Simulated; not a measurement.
## Polymorphs of Be3NiS4

The calculation used DFT PBE, scalar-relativistic, plane waves, PAW. All cells share a 420 eV cutoff and Γ-centred k meshes spaced at most about 0.3 Å⁻¹ (about 0.25 or finer for metals, 2π included). Spin is collinear in cells that carry moments; the others ran without spin or lost their moments.

Energies over the elements count from the elements' standard structures at the same level, with no fitted energy shifts.

Temperature and zero-point effects are left out. Only the structures computed here compete, so a lower one can exist. No Hubbard U is applied to the 3d shell of Ni. The reference form of S is held partly by dispersion forces, which this level lacks. Another magnetic order may lie lower.

Invented guesses were relaxed alike, and ends that match in structure, energy and magnetic state were merged. ΔE counts from the first row. Coordination counts S atoms around Be and Ni (those within 1.25 times the shortest such distance or 1.15 times the sum of covalent radii). The ends were matched against large subsets of the Crystallography Open Database and the Materials Project, so a missing match doesn't prove that a structure is unreported.

```
#           reached from  type and space group  atoms  Å³/atom  coordination  ΔE (meV/atom)  gap on mesh (eV)           moments  in databases
1  Ga4BiAs3 type (P-43m)       P-43m (No. 215)      8     15.2    Be 4, Ni 4              0              0.00  parallel, 1.2 μB      no match
2  Ga4BiAs3 type (P-43m)       P-43m (No. 215)      8     15.0    Be 4, Ni 4             25              0.00              none      no match
3  NbCu3Se4 type (P-43m)       P-43m (No. 215)      8     15.4    Be 4, Ni 4            167              0.00  parallel, 0.9 μB      no match
4   Sr3CdO4 type (Pm-3m)       Pm-3m (No. 221)      8     12.6    Be 6, Ni 6            335              0.00              none      no match
```

The lowest: Space group P-43m (No. 215), cubic, a = 4.959 Å. Around Be lie 4 S at 2.12 Å; Ni has 4 S at 2.23 Å; S has 3 Be at 2.12 Å and 1 Ni at 2.23 Å. Its energy over the elements is −0.78 eV/atom. A negative formation energy is needed for stability but isn't enough: competing phases decide. An observed structure of this formula, if there is one, may be missing.

```cif
data_structure
_symmetry_space_group_name_H-M 'P-43m'
_symmetry_Int_Tables_number 215
_cell_length_a 4.9587
_cell_length_b 4.9587
_cell_length_c 4.9587
_cell_angle_alpha 90.000
_cell_angle_beta 90.000
_cell_angle_gamma 90.000
_cell_volume 121.93
loop_
_atom_site_label
_atom_site_type_symbol
_atom_site_symmetry_multiplicity
_atom_site_Wyckoff_symbol
_atom_site_fract_x
_atom_site_fract_y
_atom_site_fract_z
_atom_site_occupancy
Be1 Be 3 c 0.50000 0.50000 0.00000 1
Ni1 Ni 1 a 0.00000 0.00000 0.00000 1
S1 S 4 e 0.25944 0.25944 0.25944 1
```

The second: Space group P-43m (No. 215), cubic, a = 4.935 Å. Be is surrounded by 4 S at 2.11 Å; Ni is surrounded by 4 S at 2.21 Å; S has 3 Be at 2.11 Å and 1 Ni at 2.21 Å. Counting S atoms around Be and Ni, the first and the second both have Be 4, Ni 4. The first is the arrangement of the second with parallel moments up to 1.2 μB. Cells relaxed within their symmetry can be saddle points.

```yaml
crystal:
  lattice:
    - [4.93508, 0.00000, 0.00000]
    - [0.00000, 4.93508, 0.00000]
    - [0.00000, 0.00000, 4.93508]
  atoms:
    - { symbol: Be, position: [0.50000, 0.50000, 0.00000] }
    - { symbol: Be, position: [0.50000, 0.00000, 0.50000] }
    - { symbol: Be, position: [0.00000, 0.50000, 0.50000] }
    - { symbol: Ni, position: [0.00000, 0.00000, 0.00000] }
    - { symbol: S, position: [0.25811, 0.25811, 0.25811] }
    - { symbol: S, position: [0.25811, 0.74189, 0.74189] }
    - { symbol: S, position: [0.74189, 0.25811, 0.74189] }
    - { symbol: S, position: [0.74189, 0.74189, 0.25811] }
```

Some types were kept out of the candidates beforehand, so the set may lack a known form.
